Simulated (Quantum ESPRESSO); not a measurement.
# Fe6S (Pm-3m) in Quantum ESPRESSO: single point with LDA+U

Aim: the single point of Fe6S with LDA+U.

Program: Quantum ESPRESSO 7.5. These are calculated values, not measurements. Logs are shortened: lines on timing, memory, paths and dates and some standing lists are left out, and cuts for length are marked.

**1. The structure**

Symmetry: Pm-3m, No. 221, cubic system. Conventional cell: a = 4.361 Å, b = 4.361 Å, c = 4.361 Å, α = 90.00°, β = 90.00°, γ = 90.00°. Fe (site symmetry 4mm) has 5 Fe at 1.73 to 1.86 Å as nearest neighbours. Around S (site symmetry m-3m) lie 24 Fe at 3.20 Å.

The cell was built by a generator and needn't be a form met in nature.

**2. Single point, LDA+U, collinear spin, ferromagnetic start**

Input file pw.in:

```
&CONTROL
  calculation = 'scf'
  prefix = 'pwscf'
  outdir = './tmp'
  pseudo_dir = './pseudo'
  tprnfor = .true.
  tstress = .true.
  disk_io = 'low'
/
&SYSTEM
  ibrav = 0
  nat = 7
  ntyp = 2
  ecutwfc = 45
  ecutrho = 360
  nbnd = 69
  input_dft = 'pz'
  occupations = 'smearing'
  smearing = 'mp'
  degauss = 0.01469973
  nspin = 2
  starting_magnetization(1) = 0.1875
  starting_magnetization(2) = 0
/
&ELECTRONS
  conv_thr = 1.4d-09
  electron_maxstep = 120
  mixing_beta = 0.3
/
ATOMIC_SPECIES
Fe    55.8450 fe_pbesol_v1.5.uspp.F.UPF
S     32.0600 s_pbesol_v1.4.uspp.F.UPF
CELL_PARAMETERS angstrom
   4.3606545000    0.0000000000    0.0000000000
   0.0000000000    4.3606545000    0.0000000000
   0.0000000000    0.0000000000    4.3606545000
ATOMIC_POSITIONS crystal
Fe     0.6989178100    0.0000000000    0.0000000000
Fe     0.3010821900    0.0000000000    0.0000000000
Fe     0.0000000000    0.0000000000    0.6989178100
Fe     0.0000000000    0.0000000000    0.3010821900
Fe     0.0000000000    0.3010821900    0.0000000000
Fe     0.0000000000    0.6989178100    0.0000000000
S      0.5000000000    0.5000000000    0.5000000000
K_POINTS automatic
6 6 6 0 0 0
HUBBARD {ortho-atomic}
U Fe-3d 1.0
```

Input file pp_density.in:

```
&INPUTPP
  prefix = 'pwscf'
  outdir = './tmp'
  filplot = 'density.dat'
  plot_num = 0
/
&PLOT
  nfile = 1
  filepp(1) = 'density.dat'
  iflag = 3
  output_format = 6
  fileout = 'density.cube'
/
```

Input file pp_potential.in:

```
&INPUTPP
  prefix = 'pwscf'
  outdir = './tmp'
  filplot = 'potential.dat'
  plot_num = 11
/
&PLOT
  nfile = 1
  filepp(1) = 'potential.dat'
  iflag = 3
  output_format = 6
  fileout = 'potential.cube'
/
```

Input file pp_spin.in:

```
&INPUTPP
  prefix = 'pwscf'
  outdir = './tmp'
  filplot = 'spin.dat'
  plot_num = 6
/
&PLOT
  nfile = 1
  filepp(1) = 'spin.dat'
  iflag = 3
  output_format = 6
  fileout = 'spin.cube'
/
```

Potentials or basis: GBRV 1.5 PBEsol.

The run is started by

```console
$ OMP_NUM_THREADS=1 pw.x -in pw.in > pw.out
$ OMP_NUM_THREADS=1 pp.x -in pp_density.in > pp_density.out
$ OMP_NUM_THREADS=1 pp.x -in pp_potential.in > pp_potential.out
$ OMP_NUM_THREADS=1 pp.x -in pp_spin.in > pp_spin.out
```

pw.out:

```text
This program is part of the open-source Quantum ESPRESSO suite
     for quantum simulation of materials; please cite
         "P. Giannozzi et al., J. Phys.:Condens. Matter 21 395502 (2009);
         "P. Giannozzi et al., J. Phys.:Condens. Matter 29 465901 (2017);
         "P. Giannozzi et al., J. Chem. Phys. 152 154105 (2020);
     in publications or presentations arising from this work. More details at

     IMPORTANT: XC functional enforced from input :
     Exchange-correlation= PZ
                           (   1   1   0   0   0   0   0)
     Any further DFT definition will be discarded
     Please, verify this is what you really want

     Message from routine setup:
     using ibrav=0 with symmetry is DISCOURAGED, use correct ibrav instead

     G-vector sticks info
     --------------------
     sticks:   dense  smooth     PW     G-vecs:    dense   smooth      PW
     Sum        1941     973    293                64493    22887    3791

     Using Slab Decomposition

     bravais-lattice index     =            0
     lattice parameter (alat)  =       8.2404  a.u.
     unit-cell volume          =     559.5664 (a.u.)^3
     number of atoms/cell      =            7
     number of atomic types    =            2
     number of electrons       =       102.00
     number of Kohn-Sham states=           69
     kinetic-energy cutoff     =      45.0000  Ry
     charge density cutoff     =     360.0000  Ry
     scf convergence threshold =      1.4E-09
     mixing beta               =       0.3000
     number of iterations used =            8  plain     mixing
     Exchange-correlation= PZ
                           (   1   1   0   0   0   0   0)
     Hubbard projectors: ortho-atomic
     Hubbard parameters of DFT+U (Dudarev formulation) in eV:
     U(Fe-3d) =  1.0000

     Internal variables: lda_plus_u =T, lda_plus_u_kind = 0

     Internal variables: orbital_resolved =F, hub_pot_fix =F, apply_U = F

     celldm(1)=   8.240443  celldm(2)=   0.000000  celldm(3)=   0.000000
     celldm(4)=   0.000000  celldm(5)=   0.000000  celldm(6)=   0.000000

     crystal axes: (cart. coord. in units of alat)
               a(1) = (   1.000000   0.000000   0.000000 )
               a(2) = (   0.000000   1.000000   0.000000 )
               a(3) = (   0.000000   0.000000   1.000000 )

     reciprocal axes: (cart. coord. in units 2 pi/alat)
               b(1) = (  1.000000  0.000000  0.000000 )
               b(2) = (  0.000000  1.000000  0.000000 )
               b(3) = (  0.000000  0.000000  1.000000 )

     PseudoPot. # 1 for Fe read from file:
     fe_pbesol_v1.5.uspp.F.UPF
     Pseudo is Ultrasoft + core correction, Zval = 16.0
     Generated by new atomic code, or converted to UPF format
     Using radial grid of  861 points,  6 beta functions with:
                l(1) =   0
                l(2) =   0
                l(3) =   1
                l(4) =   1
                l(5) =   2
                l(6) =   2
     Q(r) pseudized with  8 coefficients,  rinner =    1.000   1.000   1.000
                                                       1.000   1.000

     PseudoPot. # 2 for S  read from file:
     s_pbesol_v1.4.uspp.F.UPF
     Pseudo is Ultrasoft + core correction, Zval =  6.0
     Generated by new atomic code, or converted to UPF format
     Using radial grid of  907 points,  6 beta functions with:
                l(1) =   0
                l(2) =   0
                l(3) =   1
                l(4) =   1
                l(5) =   2
                l(6) =   2
     Q(r) pseudized with  8 coefficients,  rinner =    1.300   1.300   1.300
                                                       1.300   1.300

     atomic species   valence    mass     pseudopotential
     Fe               16.00    55.84500     Fe( 1.00)
     S                 6.00    32.06000     S ( 1.00)

     Starting magnetic structure
     atomic species   magnetization
     Fe              0.188
     S               0.000

     48 Sym. Ops., with inversion, found

   Cartesian axes

     site n.     atom                  positions (alat units)
         1        Fe     tau(   1) = (   0.6989178   0.0000000   0.0000000  )
         2        Fe     tau(   2) = (   0.3010822   0.0000000   0.0000000  )
         3        Fe     tau(   3) = (   0.0000000   0.0000000   0.6989178  )
         4        Fe     tau(   4) = (   0.0000000   0.0000000   0.3010822  )
         5        Fe     tau(   5) = (   0.0000000   0.3010822   0.0000000  )
         6        Fe     tau(   6) = (   0.0000000   0.6989178   0.0000000  )
[... 231 lines left out ...]
       0.000  0.000  0.000  1.000  0.000
       0.000  0.000  0.000  0.000  1.000
     occupation matrix ns (before diag.):
       0.000  0.000  0.000  0.000  0.000
       0.000  0.000  0.000  0.000  0.000
       0.000  0.000  0.000  0.000  0.000
       0.000  0.000  0.000  0.000  0.000
       0.000  0.000  0.000  0.000  0.000

     Number of occupied Hubbard levels =   30.0000

     Atomic wfc used for Hubbard projectors are orthogonalized

     Starting wfcs are   82 randomized atomic wfcs

     Self-consistent Calculation

     iteration #  1     ecut=    45.00 Ry     beta= 0.30
     Davidson diagonalization with overlap
     ethr =  1.00E-02,  avg # of iterations =  4.2

     =================== HUBBARD OCCUPATIONS ===================
     ------------------------ ATOM    1 ------------------------
     Tr[ns(  1)] (up, down, total) =   3.55242  2.45853  6.01095
     Atomic magnetic moment for atom   1 =   1.09389
     SPIN  1
     eigenvalues:
       0.663  0.663  0.689  0.704  0.834
     eigenvectors (columns):
      -0.000  0.000  0.866 -0.500  0.000
      -0.292  0.956 -0.000  0.000 -0.000
      -0.000  0.000 -0.000 -0.000  1.000
       0.000 -0.000  0.500  0.866  0.000
[... 426 lines left out ...]
     iteration # 25     ecut=    45.00 Ry     beta= 0.30
     Davidson diagonalization with overlap
     ethr =  2.35E-12,  avg # of iterations =  3.2

     Magnetic moment per site  (integrated on atomic sphere of radius R)
     atom   1 (R=0.164)  charge= 12.7759  magn=  0.0752
     atom   2 (R=0.164)  charge= 12.7759  magn=  0.0752
     atom   3 (R=0.164)  charge= 12.7759  magn=  0.0752
     atom   4 (R=0.164)  charge= 12.7759  magn=  0.0752
     atom   5 (R=0.164)  charge= 12.7759  magn=  0.0752
     atom   6 (R=0.164)  charge= 12.7759  magn=  0.0752
     atom   7 (R=0.303)  charge=  5.4367  magn=  0.0416

     End of self-consistent calculation

     =================== HUBBARD OCCUPATIONS ===================
     ------------------------ ATOM    1 ------------------------
     Tr[ns(  1)] (up, down, total) =   3.39978  3.31280  6.71258
     Atomic magnetic moment for atom   1 =   0.08698
     SPIN  1
     eigenvalues:
       0.652  0.652  0.686  0.702  0.707
     eigenvectors (columns):
      -0.000  0.000 -0.500 -0.000 -0.866
      -0.265  0.964  0.000 -0.000  0.000
      -0.000  0.000 -0.000  1.000 -0.000
       0.000 -0.000  0.866 -0.000 -0.500
       0.964  0.265 -0.000  0.000 -0.000
     occupation matrix ns (before diag.):
       0.702 -0.000  0.000  0.009  0.000
      -0.000  0.652 -0.000  0.000  0.000
[... 171 lines left out ...]
     eigenvectors (columns):
      -0.000  0.000  0.000 -0.500 -0.866
      -1.000 -0.000  0.000 -0.000  0.000
      -0.000  0.377 -0.926 -0.000  0.000
       0.000 -0.000 -0.000 -0.866  0.500
       0.000 -0.926 -0.377  0.000 -0.000
     occupation matrix ns (before diag.):
       0.697 -0.000  0.000 -0.010  0.000
      -0.000  0.638 -0.000  0.000  0.000
       0.000 -0.000  0.646  0.000  0.000
      -0.010  0.000  0.000  0.686 -0.000
       0.000  0.000  0.000 -0.000  0.646

     Number of occupied Hubbard levels =   40.2755

 ------ SPIN UP ------------

          k = 0.0000 0.0000 0.0000 (  2897 PWs)   bands (ev):

   -72.1393 -71.0003 -71.0003 -70.7202 -70.7202 -70.7202 -41.2683 -38.4524
   -38.4524 -38.2491 -38.2491 -38.2491 -37.9316 -37.9316 -37.9316 -37.1050
   -37.1050 -37.1050 -35.9922 -35.9922 -35.9922 -35.9617 -35.9617 -35.9617
     3.6681   5.6511  10.0568  10.0568  10.0568  11.1583  11.2673  11.2673
    11.2769  11.2769  11.2769  11.4615  12.3171  12.3171  12.3171  13.1965
    13.1965  13.1965  13.7987  13.7987  14.9260  14.9260  14.9260  15.2130
    15.2130  15.2130  16.2520  16.2520  16.2520  17.0293  17.0293  17.8657
    19.6981  19.6981  19.8001  19.8001  19.8001  21.5856  21.5856  21.5856
    23.2595  25.1331  25.1331  25.1331  27.3706
[... 207 lines left out ...]
   -71.6665 -71.3757 -71.3757 -71.2031 -70.3623 -70.3150 -39.9106 -39.7902
   -39.7902 -38.5687 -38.2845 -38.2489 -38.2489 -36.8349 -36.8349 -36.7767
   -36.7262 -36.7262 -36.7197 -36.3671 -36.2879 -36.2879 -35.7671 -35.7421
     4.1515   8.5463   8.9641   9.0970   9.0970  10.3511  10.8187  10.8187
    11.5820  11.8062  11.8062  12.5618  12.5826  12.6593  12.9277  12.9277
    13.1026  13.1026  13.2478  13.5019  14.2257  14.5994  14.5994  14.6337
    15.5103  15.8282  15.8282  15.9266  16.1814  17.6609  17.7112  17.7112
    18.2939  18.2939  18.4073  18.8065  19.0964  19.2720  21.0216  21.9435
    21.9435  28.0174  28.0339  29.2282  29.2282

          k =-0.5000-0.5000-0.5000 (  2872 PWs)   bands (ev):

   -71.5410 -71.3757 -71.3757 -71.3757 -70.3150 -70.3150 -39.7843 -39.7843
   -39.7843 -38.7658 -38.2844 -38.2844 -38.2844 -36.7325 -36.7325 -36.7325
   -36.7197 -36.7197 -36.7197 -36.3671 -36.3671 -36.3671 -35.7421 -35.7421
     4.1641   8.9582   8.9582   8.9582   9.1582  10.4788  10.9163  10.9163
    10.9163  12.2065  12.2065  12.2065  12.7256  12.7256  12.7256  12.9012
    12.9012  13.1651  13.1651  13.1651  14.6377  14.6377  14.6377  14.7684
    15.7564  15.7564  15.7564  15.9178  15.9178  17.1564  17.1564  17.1564
    18.3778  18.3778  18.3778  18.8323  19.1002  19.1002  21.8960  21.8960
    21.8960  28.1838  28.1838  28.7189  30.6911

 ------ SPIN DOWN ----------

          k = 0.0000 0.0000 0.0000 (  2897 PWs)   bands (ev):

   -72.0420 -70.9004 -70.9004 -70.6192 -70.6192 -70.6192 -41.2104 -38.3901
   -38.3901 -38.1545 -38.1545 -38.1545 -37.8205 -37.8205 -37.8205 -36.9917
   -36.9917 -36.9917 -35.9103 -35.9103 -35.9103 -35.8450 -35.8450 -35.8450
     3.7045   5.7087  10.1223  10.1223  10.1223  11.3254  11.3254  11.3320
    11.3826  11.3826  11.3826  11.4927  12.3894  12.3894  12.3894  13.2306
    13.2306  13.2306  13.8744  13.8744  15.0693  15.0693  15.0693  15.2831
    15.2831  15.2831  16.3144  16.3144  16.3144  17.2396  17.2396  17.9509
    19.7323  19.7323  19.8905  19.8905  19.8905  21.6326  21.6326  21.6326
    23.2905  25.1819  25.1819  25.1819  27.3951
[... 207 lines left out ...]
   -71.5680 -71.2766 -71.2766 -71.1035 -70.2605 -70.2130 -39.8470 -39.7235
   -39.7235 -38.5010 -38.1745 -38.1388 -38.1388 -36.7245 -36.7245 -36.6771
   -36.6150 -36.6150 -36.6052 -36.2517 -36.1724 -36.1724 -35.6965 -35.6764
     4.1938   8.6038   9.0347   9.1658   9.1658  10.5066  10.8894  10.8894
    11.6477  11.8489  11.8489  12.6337  12.6512  12.7209  13.0003  13.0003
    13.1721  13.1721  13.3095  13.5754  14.2663  14.6803  14.6803  14.7068
    15.6583  15.9666  15.9666  16.1261  16.3795  17.7146  17.7641  17.7641
    18.3769  18.3769  18.4925  18.8960  19.1793  19.3423  21.0639  21.9877
    21.9877  28.0527  28.0642  29.2601  29.2601

          k =-0.5000-0.5000-0.5000 (  2872 PWs)   bands (ev):

   -71.4422 -71.2766 -71.2766 -71.2766 -70.2130 -70.2130 -39.7178 -39.7178
   -39.7178 -38.7044 -38.1744 -38.1744 -38.1744 -36.6249 -36.6249 -36.6249
   -36.6052 -36.6052 -36.6052 -36.2517 -36.2517 -36.2517 -35.6764 -35.6764
     4.2075   9.0265   9.0265   9.0265   9.2137  10.6433  10.9868  10.9868
    10.9868  12.2623  12.2623  12.2623  12.7784  12.7784  12.7784  12.9715
    12.9715  13.2367  13.2367  13.2367  14.7108  14.7108  14.7108  14.8014
    15.9138  15.9138  15.9138  16.1169  16.1169  17.2034  17.2034  17.2034
    18.4625  18.4625  18.4625  18.9223  19.1831  19.1831  21.9375  21.9375
    21.9375  28.2149  28.2149  28.7602  30.7222

     the Fermi energy is    16.3679 ev

!    total energy              =   -1522.14811614 Ry
     estimated scf accuracy    <          5.3E-10 Ry
     smearing contrib. (-TS)   =      -0.00001167 Ry
     internal energy E=F+TS    =   -1522.14810447 Ry

     The total energy is F=E-TS. E is the sum of the following terms:
     one-electron contribution =   -1345.04672691 Ry
     hartree contribution      =     725.80110401 Ry
     xc contribution           =    -183.73879763 Ry
     ewald contribution        =    -719.64877471 Ry
     Hubbard energy            =       0.48509077 Ry

     total magnetization       =     0.56 Bohr mag/cell
     absolute magnetization    =     0.57 Bohr mag/cell

     convergence has been achieved in  25 iterations

     Forces acting on atoms (cartesian axes, Ry/au):

     atom    1 type  1   force =    -0.49652355    0.00000000    0.00000000
     atom    2 type  1   force =     0.49652355    0.00000000    0.00000000
     atom    3 type  1   force =     0.00000000    0.00000000   -0.49652355
     atom    4 type  1   force =     0.00000000    0.00000000    0.49652355
     atom    5 type  1   force =    -0.00000000    0.49652355    0.00000000
     atom    6 type  1   force =    -0.00000000   -0.49652355    0.00000000
     atom    7 type  2   force =     0.00000000    0.00000000    0.00000000

     Total force =     1.216229     Total SCF correction =     0.000020

     Computing stress (Cartesian axis) and pressure

          total   stress  (Ry/bohr**3)                   (kbar)     P=     1265.56
   0.00860310   0.00000000   0.00000000         1265.56        0.00        0.00
   0.00000000   0.00860310   0.00000000            0.00     1265.56        0.00
   0.00000000   0.00000000   0.00860310            0.00        0.00     1265.56

=------------------------------------------------------------------------------=
   JOB DONE.
=------------------------------------------------------------------------------=
```

It took 5.7 min on 1 thread of Intel Xeon Platinum 8488C (Sapphire Rapids), shared host; peak memory 0.45 GiB.

Results:

- Free energy: -20709.8802 eV
- Pressure: 126.6 GPa
- Largest force: 12.766 eV/Å
- Band gap on the k mesh: none (metal or under the smearing width)
- Net moment: 0.56 μB per cell
- Absolute moment: 0.57 μB per cell
- Site moments: Fe +0.08; S +0.04 μB
- Valence electrons inside the program's atomic spheres: Fe 12.78; S 5.44

Forces on the atoms (eV/Å):
```
Fe  -12.766   0.000   0.000
Fe   12.766   0.000   0.000
Fe    0.000   0.000 -12.766
Fe    0.000   0.000  12.766
Fe    0.000  12.766   0.000
Fe    0.000 -12.766   0.000
S     0.000   0.000   0.000
```

Levels at points of the mesh, in eV from the Fermi level:
Spin up:
```
              k point  band 48  band 49  band 50  band 51  band 52  band 53  band 54  band 55
   (0.00, 0.00, 0.00)    -1.15    -1.15    -1.15    -0.12    -0.12    -0.12     0.66     0.66
  (0.00, 0.00, -0.50)    -0.55    -0.51    -0.51    -0.03     0.21     0.33     0.33     0.66
 (0.00, -0.50, -0.50)    -1.31    -0.70    -0.41    -0.23     0.44     0.51     0.51     1.31
(-0.50, -0.50, -0.50)    -1.60    -0.61    -0.61    -0.61    -0.45    -0.45     0.79     0.79
```
Spin down:
| k point | band 49 | band 50 | band 51 | band 52 | band 53 | band 54 |
| --- | --- | --- | --- | --- | --- | --- |
| (0.00, 0.00, 0.00) | -1.08 | -1.08 | -0.05 | -0.05 | -0.05 | 0.87 |
| (0.00, 0.00, -0.50) | -0.40 | -0.38 | 0.17 | 0.26 | 0.41 | 0.41 |
| (0.00, -0.50, -0.50) | -0.63 | -0.21 | -0.16 | 0.58 | 0.58 | 0.64 |
| (-0.50, -0.50, -0.50) | -0.45 | -0.45 | -0.45 | -0.25 | -0.25 | 0.84 |

Eigenvalues of the final occupation matrices:
| site | spin | trace | eigenvalues |
| --- | --- | --- | --- |
| Fe 1 3d | 1 | 3.40 | 0.65 0.65 0.69 0.70 0.71 |
| Fe 1 3d | 2 | 3.31 | 0.64 0.65 0.65 0.68 0.70 |
| Fe 2 3d | 1 | 3.40 | 0.65 0.65 0.69 0.70 0.71 |
| Fe 2 3d | 2 | 3.31 | 0.64 0.65 0.65 0.68 0.70 |
| Fe 3 3d | 1 | 3.40 | 0.65 0.65 0.69 0.70 0.71 |
| Fe 3 3d | 2 | 3.31 | 0.64 0.65 0.65 0.68 0.70 |
| Fe 4 3d | 1 | 3.40 | 0.65 0.65 0.69 0.70 0.71 |
| Fe 4 3d | 2 | 3.31 | 0.64 0.65 0.65 0.68 0.70 |
| Fe 5 3d | 1 | 3.40 | 0.65 0.65 0.69 0.70 0.71 |
| Fe 5 3d | 2 | 3.31 | 0.64 0.65 0.65 0.68 0.70 |
| Fe 6 3d | 1 | 3.40 | 0.65 0.65 0.69 0.70 0.71 |
| Fe 6 3d | 2 | 3.31 | 0.64 0.65 0.65 0.68 0.70 |

Caveat: the potentials were made for another functional, which shifts forces and pressure; the pressure on the cell as given is tens of GPa. The state reached can hang on the start; a lower one may exist.

**3. The reference run**

An earlier run on the cell as given: functional PBE; potentials or basis SSSP 1.3 efficiency PBE; cutoff 871 eV; density cutoff 10640 eV; k mesh 6 × 6 × 6; occupations fermi-dirac, width 0.05 eV; collinear spin, ferromagnetic start; starting moments [3.0, 3.0, 3.0, 3.0, 3.0, 3.0, 0.0] μB.

- Pressure: 152.6 GPa
- Largest force: 14.014 eV/Å
- Band gap on the k mesh: none (metal or under the smearing width)
- Net moment: 0.01 μB per cell
- Absolute moment: 0.01 μB per cell
- Valence electrons inside the program's atomic spheres: Fe 12.79; S 5.49
